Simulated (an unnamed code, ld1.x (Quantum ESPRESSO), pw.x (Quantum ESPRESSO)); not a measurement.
# pw.x on sc Ga: one setting changed

Potential: PAW, ld1.x (Quantum ESPRESSO) 7.5, PBE; core [Ar] 3d10, reference 4s2 4p1; waves: 4s (bound): rcut 1.50, rcutus 1.95 bohr; 4s channel at 1.7 Ry: rcut 1.50, rcutus 1.95 bohr; 4p (bound): rcut 2.25, rcutus 2.60 bohr; 4p channel at 0.15 Ry: rcut 2.25, rcutus 2.60 bohr; 4d channel at 0.5 Ry: rc 2.70 bohr; local part: the d channel; core correction: a·sin(br)/r model core inside 1.54 bohr; augmentation: PSQ, inside the norm-conserving radii.

The reference run (k-mesh 12³, cutoffs 40/320 Ry, Fermi–Dirac 0.01 Ry, mixing_beta 0.4, conv_thr 1e-9, no spin) gives -0.17 GPa at 20.335 Å³/atom, where all-electron LAPW gives -0.45 GPa. This run, with its own iteration cap, changes k-mesh points per axis to 1, a wrong or extreme entry chosen on purpose.

```
&control
  calculation='scf', prefix='x', pseudo_dir='./', outdir='./tmp', tstress=.true., disk_io='none'
/
&system
  ibrav=0, nat=1, ntyp=1, ecutwfc=40, ecutrho=320, nbnd=8,
  occupations='smearing', smearing='fd', degauss=0.01
/
&electrons
  conv_thr=1e-09, mixing_beta=0.4, electron_maxstep=70
/
ATOMIC_SPECIES
Ga 1.0 Ga.UPF
CELL_PARAMETERS angstrom
  2.72948928 0.00000000 0.00000000
  0.00000000 2.72948928 0.00000000
  0.00000000 0.00000000 2.72948928
ATOMIC_POSITIONS crystal
Ga 0.0000 0.0000 0.0000
K_POINTS automatic
1 1 1 0 0 0
```

```bash
pw.x < Ga.scf.in > Ga.scf.out
```

How does the run end?

It converges in 7 iterations; the free energy moves by +679.4 meV/atom and the pressure by +6.45 GPa. The result is not a property of the crystal.

```
Message from routine setup:
     using ibrav=0 with symmetry is DISCOURAGED, use correct ibrav instead
     lattice parameter (alat)  =       5.1580  a.u.
     unit-cell volume          =     137.2274 (a.u.)^3
     number of electrons       =         3.00
     number of Kohn-Sham states=            8
     kinetic-energy cutoff     =      40.0000  Ry
     charge density cutoff     =     320.0000  Ry
     scf convergence threshold =      1.0E-09
     Exchange-correlation= SLA  PW   PBX  PBC
     number of k points=     1  Fermi-Dirac smearing, width (Ry)=  0.0100
     iteration #  1     ecut=    40.00 Ry     beta= 0.40
     total energy              =    -153.42254620 Ry
     estimated scf accuracy    <       0.00388842 Ry
     iteration #  2     ecut=    40.00 Ry     beta= 0.40
     total energy              =    -153.42288250 Ry
     estimated scf accuracy    <       0.00127582 Ry
     iteration #  3     ecut=    40.00 Ry     beta= 0.40
     total energy              =    -153.42299502 Ry
     estimated scf accuracy    <       0.00001173 Ry
     iteration #  4     ecut=    40.00 Ry     beta= 0.40
     total energy              =    -153.42299561 Ry
     estimated scf accuracy    <       0.00000172 Ry
     iteration #  5     ecut=    40.00 Ry     beta= 0.40
     total energy              =    -153.42299571 Ry
     estimated scf accuracy    <          3.7E-09 Ry
     iteration #  6     ecut=    40.00 Ry     beta= 0.40
     total energy              =    -153.42299572 Ry
     estimated scf accuracy    <          1.0E-09 Ry
     iteration #  7     ecut=    40.00 Ry     beta= 0.40
     the Fermi energy is    13.8005 ev
!    total energy              =    -153.42299572 Ry
     estimated scf accuracy    <          4.8E-12 Ry
     smearing contrib. (-TS)   =      -0.02703367 Ry
     convergence has been achieved in   7 iterations
          total   stress  (Ry/bohr**3)                   (kbar)     P=       62.76
     Message from routine punch:
     Nothing written, as per user request (disk_io='none')
```

The run took about 0.7 s on one core of a shared host (Neoverse-V2, 96 threads, 742 GiB, load 47).
